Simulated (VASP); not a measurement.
Input of a VASP 6.6.1 run:

File INCAR:

```
SYSTEM = TlB
  PREC = Accurate
  ENCUT = 600
  EDIFF = 1E-6
  ISMEAR = 0
  SIGMA = 0.05
  LREAL = .False.
  LASPH = .True.
  NELM = 60
  ALGO = Normal
  ISIF = 3
  LWAVE = .False.
  LCHARG = .False.
  GGA = PE
  IBRION = 2
  NSW = 60
  EDIFFG = -0.01
```

File KPOINTS:

```
regular mesh
0
Gamma
  8 8 8
  0 0 0
```

The input POSCAR:

```
TlB
1.0
    0.0000000000      2.9122838200      2.9122838200
    2.9122838200      0.0000000000      2.9122838200
    2.9122838200      2.9122838200      0.0000000000
Tl B
1 1
Direct
    0.7500000000      0.7500000000      0.7500000000
    0.0000000000      0.0000000000      0.0000000000
```

Potentials or basis: VASP PAW PBE potentials, release 64 (Tl_d, B).

Command:

```bash
$ cat potpaw_PBE.64/Tl_d/POTCAR potpaw_PBE.64/B/POTCAR > POTCAR
$ mpirun -np 1 vasp_std > vasp.out
```

Problem. Estimate the space group after relaxing (to 0.05 Å).

Solution. F-43m (No. 216).

Problem. Predict the relaxed volume.

Solution. 20.66 Å³/atom.

Problem. What does it give for the relaxed cell?

Solution. a = 3.881 Å, b = 3.881 Å, c = 3.881 Å, α = 60.00°, β = 60.00°, γ = 60.00°.

Problem. Estimate the band gap on the k mesh.

Solution. None (metal or under the smearing width).

Final structure:
```xyz
2
Lattice="0.0000 2.7440 2.7440 2.7440 0.0000 2.7440 2.7440 2.7440 0.0000" Properties=species:S:1:pos:R:3 pbc="T T T"
Tl    4.1160    4.1160    4.1160
B     0.0000    0.0000    0.0000
```

Caveat: the volume moved by over 15 % at a fixed basis, so the end points are rough. The run has no spin-orbit coupling, so splittings on Tl are missing.

Run time: the PBE cell relaxation behind this (2 atoms in its input) took 2.1 min (wall time) on one MPI rank of Intel Xeon Platinum 8175M (Skylake/Cascade Lake). The host was shared with other jobs, which can slow a run.
